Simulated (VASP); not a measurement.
ZnP:

```
Zn P
1.0
     3.41939    0.00000    0.00000
     0.00000    3.41939    0.00000
     0.00000    0.00000    3.41939
Zn P
1 1
Direct
  0.00000 0.00000 0.00000
  0.50000 0.50000 0.50000
```

The cell was built by a generator and needn't be a form met in nature.

Base run:

```yaml
Program: VASP 6.6.1
Functional: BLYP
Potentials_or_basis: VASP PAW PBE potentials, release 64 (Zn, P)
Cutoff: 520 eV
k_mesh: 8 × 8 × 8
Occupations: fermi-dirac, width 0.05 eV
Spin: no spin polarisation
```

Its results: pressure -6.5 GPa.

Question: The run is repeated on the same cell with these changes: functional from BLYP to AM05. What comes out?

Answer: Pressure -14.9 GPa.

AM05 binds more tightly than BLYP, so the same cell stands under less pressure.

Caveats: the PAW data sets were made with another functional, which shifts forces and pressure a little.

Not every run made on this cell is shown here.

Wall time of the runs with 2 atoms in the input: AM05 band structure, 26 s; BLYP band structure, 32 s. They ran on one MPI rank of Intel Xeon Platinum 8488C (Sapphire Rapids). The times give a sense of scale, and aren't a controlled comparison. The hosts were shared, so the times are rough.
